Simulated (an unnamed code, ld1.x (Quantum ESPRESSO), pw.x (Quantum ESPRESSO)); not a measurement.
pw.x on bcc Au: one setting changed

Potential: PAW, ld1.x (Quantum ESPRESSO) 7.5, PBE; core [Kr] 4d10 4f14, reference 5s2 5p6 5d10 6s1 6p0; waves: 5s (bound): rcut 1.40, rcutus 1.95 bohr; 6s (bound): rcut 1.40, rcutus 1.95 bohr; 5p (bound): rcut 1.40, rcutus 1.45 bohr; 6p (bound, empty): rcut 1.40, rcutus 1.45 bohr; 5d (bound): rcut 1.70, rcutus 1.85 bohr; 5d channel at 0.2 Ry: rcut 1.70, rcutus 1.85 bohr; local part: all-electron potential smoothed inside 1.15 bohr (lloc = -2); core correction: Bessel-smoothed model core inside 1.40 bohr; augmentation: BESSEL, radius 1.10 bohr.

The reference run (k-mesh 14³, cutoffs 100/800 Ry, Fermi–Dirac 0.01 Ry, mixing_beta 0.4, conv_thr 1e-9, no spin) gives -0.53 GPa at 18.006 Å³/atom, where all-electron LAPW gives 0.07 GPa. This run, with its own iteration cap, changes ecutrho/ecutwfc to 1, a wrong or extreme entry chosen on purpose.

```
&control
  calculation='scf', prefix='x', pseudo_dir='./', outdir='./tmp', tstress=.true., disk_io='none'
/
&system
  ibrav=0, nat=1, ntyp=1, ecutwfc=100, ecutrho=100, nbnd=18,
  occupations='smearing', smearing='fd', degauss=0.01
/
&electrons
  conv_thr=1e-09, mixing_beta=0.4, electron_maxstep=70
/
ATOMIC_SPECIES
Au 1.0 Au.UPF
CELL_PARAMETERS angstrom
  -1.65114704 1.65114704 1.65114704
  1.65114704 -1.65114704 1.65114704
  1.65114704 1.65114704 -1.65114704
ATOMIC_POSITIONS crystal
Au 0.0000 0.0000 0.0000
K_POINTS automatic
14 14 14 0 0 0
```

```bash
pw.x < Au.scf.in > Au.scf.out
```

How does the run end?

It stops with "set_cutoff: ecutrho <= ecutwfc?!?".

```
Error in routine set_cutoff (1):
     ecutrho <= ecutwfc?!?
```

The run took about 0.9 s on one core of a shared host (Intel(R) Xeon(R) Platinum 8488C, 192 threads, 744 GiB, load 40).
